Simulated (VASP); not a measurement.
**VASP 6.6.1 run: AlAs**

INCAR

```
LREAL = .FALSE.
EDIFF = 1E-7
LCHARG = .FALSE.
ENCUT = 520
ISIF = 2
GGA = PE
SIGMA = 0.02
LWAVE = .FALSE.
IBRION = -1
ISYM = 3
NELM = 120
PREC = Accurate
NSW = 0
ISMEAR = -1
LASPH = .TRUE.
NBANDS = 11
```

KPOINTS

```
KPOINTS created by Atomic Simulation Environment
0
Gamma
8 8 8
0 0 0
```

POSCAR

```
Al As
 1.0000000000000000
    -0.0141946232000000    2.8389246377999999    2.8389246377999999
     2.8389246377999999   -0.0141946232000000    2.8389246377999999
     2.8247300146000001    2.8247300146000001    0.0000000000000000
 Al  As
   1   1
Cartesian
  0.0000000000000000  0.0000000000000000 -0.0040259828692678
  1.4123650073000003  1.4123650073000000  1.4234883017692672
```

The recommended PBE PAW datasets give the neutral cell 8 valence electrons.

Command

```
mpirun -np 1 vasp_std
```

OSZICAR

```
N       E                     dE             d eps       ncg     rms          rms(c)
DAV:   1     0.137986366759E+02    0.13799E+02   -0.29542E+03  2098   0.545E+02
DAV:   2    -0.861940789446E+01   -0.22418E+02   -0.21488E+02  2648   0.873E+01
DAV:   3    -0.959197532105E+01   -0.97257E+00   -0.97096E+00  2627   0.181E+01
DAV:   4    -0.959963147910E+01   -0.76562E-02   -0.76556E-02  2446   0.191E+00
DAV:   5    -0.959978366184E+01   -0.15218E-03   -0.15218E-03  2572   0.260E-01
```

Standard output (part)

```
POSCAR found type information on POSCAR AlAs
 POSCAR found :  2 types and       2 ions
 LDA part: xc-table for (Slater+PW92), standard interpolation
 POSCAR, INCAR and KPOINTS ok, starting setup
 WAVECAR not read
 entering main loop
|                     _     ____    _    _    _____     _                     |
|                    | |   | |_) | | |  | | | |  __    | |                    |
|                    |_|   |  _ <  | |  | | | | |_ |   |_|                    |
|                     _    | |_) | | |__| | | |__| |    _                     |
|     internal error in CHECK_FULL_KPOINTS: KPOINTS_FULL not properly         |
|     initialised                                                             |
|     If you are not a developer, you should not encounter this problem.      |
|     Please submit a bug report.                                             |
```

VASP stopped with an error.

The run took about 14 s on one core of a shared host (Intel Xeon Platinum 8488C) and held 0.17 GiB at most.
